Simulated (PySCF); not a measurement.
Molecule: C2OH4, in a box.

```
CELL_PARAMETERS angstrom
12.00000 0.00000 0.00000
0.00000 11.00000 0.00000
0.00000 0.00000 12.00000
ATOMIC_POSITIONS crystal
C 0.44330 0.45903 0.47654
C 0.54784 0.49877 0.52660
O 0.46535 0.58390 0.49466
H 0.44207 0.43069 0.38977
H 0.37881 0.41992 0.52909
H 0.56009 0.48882 0.61589
H 0.62336 0.49959 0.47658
```

Base run:

- Program: PySCF 2.14.0
- Functional: OLYP
- Potentials or basis: def2-svp (all-electron)
- k mesh: 1 × 1 × 1
- Occupations: fixed
- Spin: no spin polarisation

Its results: gap between the frontier levels 7.16 eV.

After a change of settings the same cell gave: gap between the frontier levels 12.56 eV. Which change was it?
A. functional from OLYP to PBE
B. functional from OLYP to M06-2X
C. functional from OLYP to revTPSS; dispersion from none to D4
D. functional from OLYP to CAM-B3LYP; dispersion from none to D4

B.

M06-2X gives the wider gap, since exact exchange removes part of the self-interaction.

Caveats: this is a molecule in a periodic box at the Γ point, so its band gap is the HOMO-LUMO gap; the basis of atomic orbitals isn't converged, which shifts pressures, moduli and gaps.

Time and hardware: 5 timed runs behind this (inputs of 7 atoms) took 17 to 84 s of wall time each (median 20 s), on 2 threads of Intel Xeon at 2.5 GHz (Skylake/Cascade Lake). The hosts were shared with other jobs, which can slow a run.
